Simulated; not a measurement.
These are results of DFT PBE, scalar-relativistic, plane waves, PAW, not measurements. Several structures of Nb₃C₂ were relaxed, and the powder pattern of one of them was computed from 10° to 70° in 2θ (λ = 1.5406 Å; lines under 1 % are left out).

Cu Kα1 powder pattern (kinematic, no thermal factors).
2θ (°) (relative intensity): 27.07 (2), 30.15 (52), 32.41 (93), 35.91 (100), 40.36 (58), 41.11 (38), 45.54 (24), 52.07 (64), 57.59 (4), 59.66 (1), 61.35 (6), 62.68 (14), 64.32 (19), 64.87 (17), 67.87 (12), 68.39 (48)

Task: Which structure gives it?
1.

```
Nb C
1.0
     3.16643    0.00000    0.00000
    -1.58321    2.74220    0.00000
     0.00000    0.00000    7.55684
Nb C
3 2
Cartesian
  0.0000 0.0000 0.0000
  0.0000 1.8281 5.0815
  1.5832 0.9141 2.4753
  0.0000 1.8281 1.3345
  1.5832 0.9141 6.2224
```

2.

```
Nb C
1.0
     2.21615   -6.61287    0.00000
     2.21615    6.61287    0.00000
     0.00000    0.00000    4.47783
Nb C
6 4
Direct
  0.83737 0.16263 0.50000
  0.50000 0.50000 0.50000
  0.33126 0.66874 0.00000
  0.16263 0.83737 0.50000
  0.00000 0.00000 0.00000
  0.66874 0.33126 0.00000
  0.83307 0.16693 0.00000
  0.50000 0.50000 0.00000
  0.00000 0.00000 0.50000
  0.16693 0.83307 0.00000
```

3.

```
Nb C
1.0
     3.51005    0.00000    0.00000
    -1.75503    3.03979    0.00000
     0.00000    0.00000   13.16465
Nb C
6 4
Direct
  0.33333 0.66667 0.07944
  0.66667 0.33333 0.57944
  0.66667 0.33333 0.92056
  0.33333 0.66667 0.42056
  0.00000 0.00000 0.25000
  0.00000 0.00000 0.75000
  0.00000 0.00000 0.00000
  0.00000 0.00000 0.50000
  0.33333 0.66667 0.25000
  0.66667 0.33333 0.75000
```

4.

```
Nb C
1.0
     5.29190    0.00000    0.00000
     0.00000    5.29190    0.00000
     0.00000    0.00000    5.29190
Nb C
6 4
Cartesian
  0.0000 2.6459 2.6459
  0.0000 2.6459 0.0000
  2.6459 0.0000 2.6459
  0.0000 0.0000 2.6459
  2.6459 0.0000 0.0000
  2.6459 2.6459 0.0000
  1.3230 1.3230 1.3230
  1.3230 3.9689 3.9689
  3.9689 3.9689 1.3230
  3.9689 1.3230 3.9689
```

Result: 3. Its strongest line, at 2θ = 35.91°, has d = λ/(2 sin θ) = 2.499 Å and is the (1 0 3) reflection of the conventional P6_3/mmc cell with a = 3.510 Å, c = 13.165 Å. The others have their strongest lines at 34.8° (1); 35.0° (2); 33.9° (4).

The cells needn't be stable.
